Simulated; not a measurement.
The calculation used an electronic-structure code, DFT PBE, scalar-relativistic, plane waves, PAW. All cells share a 420 eV cutoff and Γ-centred k meshes spaced at most about 0.3 Å⁻¹ (about 0.25 or finer for metals, 2π included). No spin polarisation.

These are static total energies at zero pressure.

Problem. Order these relaxed structures of Sc₂GaN₃ by energy, lowest first, with the energy over the lowest of them.
A. Space group P6_3mc (No. 186), hexagonal, a = 3.458 Å, c = 15.707 Å. Sc on its first site is surrounded by 4 N at 2.08–2.15 Å; around Sc on its second site lie 4 N at 2.06–2.12 Å, 1 N at 2.98 Å and 3 Ga at 3.18 Å; Ga is surrounded by 4 N at 1.97–2.06 Å, 6 Sc at 3.18–3.33 Å and 1 N at 3.26 Å; N on its first site is surrounded by 1 Ga at 1.97 Å and 3 Sc at 2.06 Å; 2 more sites not described.
B. Space group I-4m2 (No. 119), tetragonal, a = 3.378 Å, c = 14.343 Å. Around Sc lie 4 N at 2.09–2.10 Å; around Ga lie 4 N at 2.01 Å; N on a site of symmetry -4m2 is surrounded by 4 Sc at 2.10 Å; N on a site of symmetry 2mm is surrounded by 2 Ga at 2.01 Å and 2 Sc at 2.09 Å.
C. Space group R-3m (No. 166), trigonal, a = 5.669 Å, c = 8.464 Å. Sc is surrounded by 3 N at 2.03 Å and 1 Ga at 2.62 Å; Ga has 6 N at 2.16 Å and 2 Sc at 2.62 Å; around N lie 2 Sc at 2.03 Å and 2 Ga at 2.16 Å.

Solution. A (0 meV/atom), B (49 meV/atom), C (739 meV/atom). Counting N atoms around Ga and Sc (those within 1.25 times the shortest such distance or 1.15 times the sum of covalent radii, 1.27 where that leaves under three): A has Sc 4, Ga 4; B has Sc 4, Ga 4; C has Sc 3, Ga 6. All come from invented guesses. The lowest form computed isn't among them: it has Sc and Ga ordered on rock salt sites, space group P-3m1 (No. 164), 10.9 Å³/atom and lies 24 meV/atom below the best shown.

Cells relaxed within their symmetry can be saddle points. Some candidate types were left out of the draw beforehand, so a known form may be missing.
